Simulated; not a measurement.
# MnBr2 (Fm-3m): settings compared

Aim: see how the results for MnBr2 move with the level of theory and the settings. Levels: r2SCAN+U, PBEsol+U. Tasks: single point.

All numbers are computed with an electronic-structure code; they aren't measurements. Logs are shortened: lines on timing, memory, paths and dates and some standing lists are left out, and cuts for length are marked.

### Step 1. The cell of the first run

Symmetry: Fm-3m, No. 225, cubic system. The conventional cell has a = 6.687 Å, b = 6.687 Å, c = 6.687 Å, α = 90.00°, β = 90.00°, γ = 90.00°. Around Mn (site symmetry m-3m) lie 8 Br at 2.90 Å. Br (site symmetry -43m) is surrounded by 4 Mn at 2.90 Å.

The cell comes from a database or a generator and needn't be the stable form of this composition.

### Step 2. Single point, r2SCAN+U, collinear spin, antiferromagnetic start (another cell of the same crystal, with 6 atoms)

Contents of input.yaml:

```yaml
crystal:
  lattice:
    - [3.34348178, 3.34348178, 6.68696356]
    - [3.34348178, -3.34348178, 0.0]
    - [3.34348178, 3.34348178, 0.0]
  atoms:
    - { symbol: Mn, position: [0.0, 0.0, 0.0], spin: 4.0 }
    - { symbol: Mn, position: [0.5, 0.5, 0.0], spin: -4.0 }
    - { symbol: Br, position: [0.25, 0.0, 0.25] }
    - { symbol: Br, position: [0.75, 0.5, 0.25] }
    - { symbol: Br, position: [0.75, 0.0, 0.75] }
    - { symbol: Br, position: [0.25, 0.5, 0.75] }
hamiltonian:
  xc: r2scan
  pseudopotentials: { kind: paw }
  hubbard: { sites: [{ species: Mn, l: d, u_eff: 2.0 }] }
magnetization:
  spin_polarized: true
kpoints:
  mp_grid: { grid: [5, 5, 5] }
scf:
  occupations: { method: gaussian, width: 0.05 }
output:
  forces: true
  stress: true
  eigenvalues: true
```

Potentials or basis: built-in PAW.

Launch:

```console
$ dft run input.yaml --threads 2 --pin off --max-ram 5632MiB --backend cpu --events-out ev --progress --plain --runs-dir out
```

Output:

```text
Warning: RAYON_NUM_THREADS=2 ignored (pool sized by the plan → 2); use --threads N
Mn: projections on atomic orbitals take those of the free atom [Ne] 3s2 3p6 3d5 4s2, of charge +0.00 (hamiltonian.pseudopotentials.projection_atoms); the dataset's partial waves leave at most 9.0e-7 of an orbital's norm unspanned inside its sphere
Br: projections on atomic orbitals take those of the free atom [Ar 3d10] 4s2 4p5, of charge +0.00 (hamiltonian.pseudopotentials.projection_atoms); the dataset's partial waves leave at most 2.8e-6 of an orbital's norm unspanned inside its sphere
Engine: dft, aarch64-unknown-linux-gnu
Pseudopotentials: kind: paw
Pseudopotential: Mn, paw, valence charge 15, recommended cutoff 500 eV (meta_gga), Mn.paw
Pseudopotential: Br, paw, valence charge 7, recommended cutoff 500 eV (meta_gga), Br.paw
Functional definition: r2SCAN
  parameter k0 = 0.174
  parameter k1 = 0.065
  parameter a1 = 4.9479
  exchange = r2scan_x(k0 = k0, k1 = k1, a1 = a1)
  correlation = r2scan_c
Crystal: 6 atoms, lattice volume = 149.505 Å³
Basis set: ecut = 500 eV, 3785 PW (Γ), exchange–correlation on 240×144×144 points (64 copies of the dense FFT grid, shifted against one another)
Bands: 40, of which v1, the nominal top of the filled ones, is band 29 counted from 1 (28 counted from 0)
Symmetry: 16 space group operations
Space group: P4/mmm (ITA 123), of the structure as read, at distance tolerance 5.3e-5 Å
Magnetic group: BNS 123.350 (UNI 1010), of the structure as read, at distance tolerance 5.3e-5 Å
k-points: 18 of 125
Non-local potential: Mn, projectors of the file, l = 0: 3, l = 1: 2, l = 2: 3, l = 3: 1
Non-local potential: Br, projectors of the file, l = 0: 2, l = 1: 2, l = 2: 2
PAW form: soft (Blöchl's): semilocal exchange-correlation on the pseudo side does not see the compensation charge
PAW frozen core: Mn, regenerated for the run's functional (the file was generated under x = pbe(κ = 0.804, μ = 0.2195149727645171), c = pbe(β = 0.06672455060314922))
PAW frozen core: Br, regenerated for the run's functional (the file was generated under x = pbe(κ = 0.804, μ = 0.2195149727645171), c = pbe(β = 0.06672455060314922))
PAW one-centre angular grid: Mn, 590 points (default); XC on 160 Gauss nodes
PAW one-centre angular grid: Br, 302 points (default); XC on 160 Gauss nodes
Initial density: superposition of atomic densities (chi_scale 0.1, normalization cell, long waves kept (reshape's long-wave potential 0.00 eV rms))
Starting moments: Σ|m| = 8 μB on 2 of 6 sites
Starting magnetic order: antiferromagnet; a translation exchanges its spin sublattices: spin-degenerate at every k-point
Initial wavefunctions: pseudopotential atomic-orbital guess
Functional: x = r2scan, c = r2scan; τ floored in thin density (d = 2e-4 eV/Å³)
SCF iter   1: F=—  HF=-18995.301957 eV  |F-HF|=—  |Δ(HF+E_count)|=         —  Δρ=2.24e-1 (↑2.24e-1 ↓2.24e-1)  dr2=2.93e2  dr2_τ=1.16e0  dr2_m=1.54e1  M=0.000 μB ∫|m|=2.615 μB  β_m=0.30  ethr=3.10e-3  ⟨swp⟩=7.2  Hψ=3147  notcnv=0  defer=4
preconditioner: auto → Kerker (q_TF=auto, 2.330 Å⁻¹)  [metal: Δε(μ)=0.014 eV  Ē_g=9.271 eV  σ=0.050 eV  W_gap=0.16  n_scr=36 (ndim 8)  ℏωp=19.7 eV  f_vac=0.038  D(μ)=5.92/eV (n_scr^D=48)]
spin=Collinear: Kerker preconditioning applied to the charge; magnetization (m = ρ↑ − ρ↓) channel mixes plain (no charge-response kernel on spin).
SCF iter   2: F=—  HF=-18982.352911 eV  |F-HF|=—  |Δ(HF+E_count)|=    1.29e1  Δρ=7.75e-2 (↑7.75e-2 ↓7.75e-2)  dr2=1.26e1  dr2_τ=7.95e-1  dr2_m=3.95e0  M=0.000 μB ∫|m|=9.618 μB  β_m=1.00  ethr=3.10e-3  ⟨swp⟩=4.6  Hψ=1918  notcnv=0  defer=63  κ⁻¹=1.0e0(r=1)
preconditioner: auto → Resta (q_TF=auto, 2.330 Å⁻¹)  ε∞=4.7  [insulator: Δε(μ)=1.691 eV  Ē_g=10.265 eV  σ=0.050 eV  W_gap=1.00  n_scr=36 (ndim 8)  ℏωp=19.7 eV  f_vac=0.028  D(μ)=0.00/eV (n_scr^D=0)  ε∞_Penn≈4.7]
spin=Collinear: Resta preconditioning applied to the charge; magnetization (m = ρ↑ − ρ↓) channel mixes plain (no charge-response kernel on spin).
SCF iter   3: F=—  HF=-18979.892114 eV  |F-HF|=—  |Δ(HF+E_count)|=    2.46e0  Δρ=3.17e-2 (↑3.17e-2 ↓3.17e-2)  dr2=4.38e0  dr2_τ=1.11e-1  dr2_m=9.44e-2  M=0.000 μB ∫|m|=9.792 μB  β_m=1.00  ethr=3.10e-3  ⟨swp⟩=3.4  Hψ=1647  notcnv=0  defer=70  κ⁻¹=7.8e-4(r=2)
SCF iter   4: F=—  HF=-18981.400226 eV  |F-HF|=—  |Δ(HF+E_count)|=    1.51e0  Δρ=1.35e-2 (↑1.35e-2 ↓1.35e-2)  dr2=8.37e-1  dr2_τ=2.05e-2  dr2_m=8.61e-2  M=0.000 μB ∫|m|=9.805 μB  β_m=0.30  ethr=3.10e-3  ⟨swp⟩=3.2  Hψ=1515  notcnv=0  defer=77
Mixer restart at iter 4: flushing history
spin-set hold released at iteration 4 (site moments contracting): the magnetisation degrees of freedom join the quasi-Newton model from the next iteration; the mixer history was flushed
SCF iter   5: F=—  HF=-18982.768335 eV  |F-HF|=—  |Δ(HF+E_count)|=    1.37e0  Δρ=1.01e-2 (↑1.01e-2 ↓1.01e-2)  dr2=2.98e-1  dr2_τ=5.71e-3  dr2_m=9.16e-2  M=0.000 μB ∫|m|=9.813 μB  β_m=0.30  ethr=1.44e-3  ⟨swp⟩=2.0  Hψ=1167  notcnv=0  defer=77  κ⁻¹=1.0e0(r=1)
SCF iter   6: F=—  HF=-18983.907831 eV  |F-HF|=—  |Δ(HF+E_count)|=    1.14e0  Δρ=6.32e-3 (↑6.32e-3 ↓6.32e-3)  dr2=4.39e-2  dr2_τ=1.82e-3  dr2_m=4.51e-2  M=0.000 μB ∫|m|=9.826 μB  β_m=0.30  ethr=5.14e-4  ⟨swp⟩=2.3  Hψ=1337  notcnv=0  defer=77  κ⁻¹=2.5e-2(r=2)
SCF iter   7: F=—  HF=-18984.070431 eV  |F-HF|=—  |Δ(HF+E_count)|=   1.63e-1  Δρ=9.71e-4 (↑9.71e-4 ↓9.71e-4)  dr2=3.12e-3  dr2_τ=1.92e-4  dr2_m=4.98e-4  M=0.000 μB ∫|m|=9.837 μB  β_m=0.30  ethr=7.57e-5  ⟨swp⟩=3.1  Hψ=1558  notcnv=0  defer=72  κ⁻¹=1.1e-3(r=3)
SCF iter   8: F=—  HF=-18984.074047 eV  |F-HF|=—  |Δ(HF+E_count)|=   3.62e-3  Δρ=5.81e-4 (↑5.81e-4 ↓5.81e-4)  dr2=1.50e-3  dr2_τ=3.99e-5  dr2_m=9.38e-5  M=0.000 μB ∫|m|=9.835 μB  β_m=0.30  ethr=5.38e-6  ⟨swp⟩=2.0  Hψ=731  notcnv=0  defer=72  κ⁻¹=1.0e-3(r=4)
SCF iter   9: F=—  HF=-18984.079872 eV  |F-HF|=—  |Δ(HF+E_count)|=   5.82e-3  Δρ=1.73e-4 (↑1.73e-4 ↓1.73e-4)  dr2=1.94e-4  dr2_τ=5.53e-6  dr2_m=1.84e-5  M=0.000 μB ∫|m|=9.831 μB  β_m=0.30  ethr=2.59e-6  ⟨swp⟩=2.0  Hψ=1276  notcnv=0  defer=72  κ⁻¹=5.5e-5(r=5)
SCF iter  10: F=—  HF=-18984.079953 eV  |F-HF|=—  |Δ(HF+E_count)|=   8.10e-5  Δρ=1.31e-4 (↑1.31e-4 ↓1.31e-4)  dr2=8.68e-5  dr2_τ=1.51e-6  dr2_m=1.46e-5  M=0.000 μB ∫|m|=9.831 μB  β_m=0.30  ethr=3.35e-7  ⟨swp⟩=1.0  Hψ=648  notcnv=0  defer=72  κ⁻¹=1.9e-5(r=6)
SCF iter  11: F=—  HF=-18984.080020 eV  |F-HF|=—  |Δ(HF+E_count)|=   6.76e-5  Δρ=3.48e-5 (↑3.48e-5 ↓3.48e-5)  dr2=4.58e-6  dr2_τ=1.39e-7  dr2_m=5.68e-7  M=0.000 μB ∫|m|=9.831 μB  β_m=0.30  ethr=1.50e-7  ⟨swp⟩=2.0  Hψ=1067  notcnv=0  defer=72  κ⁻¹=1.8e-6(r=7)
SCF iter  12: F=—  HF=-18984.080026 eV  |F-HF|=—  |Δ(HF+E_count)|=   5.59e-6  Δρ=2.86e-5 (↑2.86e-5 ↓2.86e-5)  dr2=2.26e-6  dr2_τ=9.78e-8  dr2_m=4.13e-7  M=0.000 μB ∫|m|=9.831 μB  β_m=0.30  ethr=7.90e-9  ⟨swp⟩=3.0  Hψ=1188  notcnv=0  defer=72  κ⁻¹=8.8e-7(r=8)
SCF iter  13: F=-18984.080029 eV  HF=-18984.080029 eV  |F-HF|=1.55e-7  |Δ(HF+E_count)|=   2.69e-6  Δρ=5.10e-6 (↑5.10e-6 ↓5.10e-6)  dr2=5.57e-8  dr2_τ=1.41e-9  dr2_m=1.22e-8  M=0.000 μB ∫|m|=9.831 μB  ethr=1.72e-10  ⟨swp⟩=10.4  Hψ=4195  notcnv=0
SCF 1 converged in 13 iterations: F = -18984.080029 eV  dr2 = 5.57e-8
this state was not tested for a lower state beside it, because the mixer in use, unlike msr1, does not test its closes by its own steps (another_mixer; see scf.mixing.algorithm and scf.lower_state_search)
SCF converged after 13 iterations
Magnetization: 0.0000 μB (29.0000 up, 29.0000 down)
Absolute magnetization: 9.8301 μB (∫|ρ↑−ρ↓|, with the PAW one-centre terms)
Spin contamination: 5.0110 ħ² per cell (⟨S²⟩ above its minimum at these occupations)
Per-site moments (μB) at R_I (Å): [(4.68091904180757, 1.1944103154102954), (-4.680919041807568, 1.1944103154102956), (4.811663765361778e-16, 1.1944103154102956), (-4.281156076557148e-16, 1.1944103154102956), (4.995672756145771e-17, 1.1944103154102954), (-4.848559507247925e-16, 1.1944103154102956)]
Free energy (F): -18984.080029 eV
Harris-Foulkes:  -18984.080029 eV  (|F-HF|=1.55e-7)
Internal energy: -18984.080029 eV  (E = F + TS)
E sigma→0 (E₀):  -18984.080029 eV
Fermi energy:    6.655680 eV
--- Per-component energies (eV) ---
  E_band       = -824.838215
  E_kinetic    = 1133.899353
  E_local      = -6347.103511  (includes V_loc(G=0)·N_el)
  E_nonlocal   = 796.312956
  E_hartree    = 2515.687632
  E_xc         = -1215.898275
  E_vxc        = -769.645266  (∫ρ·V_xc dr)
  E_hubbard    = 0.437169  (on-site DFT+U / exact-exchange correction)
  E_vhub       = -9.556131  (the Hubbard potential's part of the band-sum identity)
  E_paw        = -11721.978557  (= ΣΔE_a)
  E_vpaw       = -703.733258  (= ΣTr[D̂ρ^β])
  E_aug_tail   = -0.000010  (compensation charges beyond the density's cutoff)
  E_vtau       = 43.612215  (kinetic-family band-sum trace: ∫τ·v_τ [+ j·A + Jᵃ·Aᵃ] dr)
  E_ewald      = -4144.237925
  E_core_change = -1.198861  (= ΣΔE_core)
  E_smearing   = -0.000000  (= −TS)
  E_closure    = -0.000000  (closes the sum)
  Σ components = -18984.080029   (vs F -18984.080029, Δ=0.00e0)
--- Forces (eV/Å), atoms counted from 1 ---
  atom   1  Mn    -0.00000000     0.00000000     0.00000000
  atom   2  Mn     0.00000000     0.00000000     0.00000000
  atom   3  Br    -0.00000000     0.00000000     0.00000000
  atom   4  Br    -0.00000000     0.00000000    -0.00000000
  atom   5  Br    -0.00000000     0.00000000    -0.00000000
  atom   6  Br     0.00000000     0.00000000     0.00000000
  max |Σ_I F_I| component: 1.73e-18 eV/Å
--- Stress (GPa, compression-positive) ---
        2.583769      -0.000000       0.000000
       -0.000000       2.583769       0.000000
       -0.000000       0.000000       2.644512
  P = ⅓ Tr σ = 2.6040 GPa (26.040 kbar)
--- Band table (eV; the first three rows and the last of 36) ---
  k-point 0 ↑: bands = ["-79.8875", "-73.3793", "-47.3642", "-47.3628", "-47.3628", "-40.8757", "-40.8748", "-40.8748", "-10.0946", "-9.3978", "-8.8379", "-8.2356", "0.0386", "0.5512", "0.5512", "0.6714", "1.2629", "1.4100", "1.4100", "1.4191", "2.8444", "2.8444", "3.0451", "4.4330", "4.4341", "4.4341", "5.2180", "5.2180", "5.5219", "7.7895", "8.6896", "9.0130", "9.4778", "9.6360", "9.6360", "10.0085", "10.8124", "10.8769", "10.8769", "12.2414"]
  k-point 1 ↑: bands = ["-79.8875", "-73.3793", "-47.3642", "-47.3629", "-47.3628", "-40.8757", "-40.8749", "-40.8748", "-9.9216", "-9.3753", "-8.9084", "-8.4282", "0.4304", "0.5817", "0.7100", "0.7400", "1.1713", "1.3179", "1.7579", "1.7710", "2.5989", "2.8399", "2.9448", "3.6972", "4.0812", "4.0949", "4.5947", "4.8394", "5.0659", "8.5462", "9.0790", "9.2828", "9.3338", "9.4758", "9.5577", "10.4965", "11.3732", "11.5597", "11.6068", "12.6284"]
  k-point 2 ↑: bands = ["-79.8875", "-73.3793", "-47.3642", "-47.3629", "-47.3628", "-40.8757", "-40.8750", "-40.8748", "-9.4698", "-9.2769", "-9.0861", "-8.9038", "0.6577", "0.7343", "0.9893", "1.1160", "1.2123", "1.7056", "2.1317", "2.4507", "2.5162", "2.8915", "2.8950", "2.9151", "3.2085", "3.3824", "3.6135", "4.0167", "4.0746", "8.9736", "9.2136", "9.2256", "9.5083", "9.5946", "10.0409", "11.5959", "12.8494", "12.9671", "13.0399", "13.2608"]
  k-point 17 ↓: bands = ["-79.8875", "-73.3793", "-47.3642", "-47.3629", "-47.3629", "-40.8757", "-40.8750", "-40.8750", "-9.4744", "-9.3498", "-8.8975", "-8.7864", "0.1172", "0.2939", "0.9079", "0.9833", "1.1030", "1.2112", "1.5340", "1.5997", "1.6051", "1.6147", "1.8191", "4.4648", "4.9491", "5.0502", "5.2187", "5.3203", "5.4892", "7.9170", "8.8775", "9.2778", "9.3814", "9.3818", "9.9909", "10.0883", "11.7009", "12.5723", "13.7858", "14.7831"]
Occupation matrices written to <dir>
```

It took 21 s on 2 threads of Arm Neoverse V1, shared host; peak memory 0.97 GiB.

What came out:

```
Free energy            : -18984.0800 eV
Pressure               : 2.6 GPa
Band gap on the k mesh : 2.27 eV
Net moment             : 0.00 μB per cell
Absolute moment        : 9.83 μB per cell
Site moments           : Mn +4.68, -4.68; Br +0.00, -0.00 μB
```

Eigenvalues of the final occupation matrices:
| site | spin | trace | eigenvalues |
| --- | --- | --- | --- |
| site 1 | 1 | 4.99 | 1.00 1.00 1.00 1.00 1.00 |
| site 1 | 2 | 0.22 | 0.01 0.01 0.07 0.07 0.07 |
| site 2 | 1 | 0.22 | 0.01 0.01 0.07 0.07 0.07 |
| site 2 | 2 | 4.99 | 1.00 1.00 1.00 1.00 1.00 |

Caveat: the magnetic or orbital state may not be the lowest; odd divisions of the mesh miss points on the zone boundary, where band edges often lie, so the gap on the mesh can be too wide; the PAW data sets come from PBE, with cores solved anew for the run's functional, which leaves a small shift of forces and pressure. A k mesh can miss the band edges.

(Part 1 of 2 ends here.)
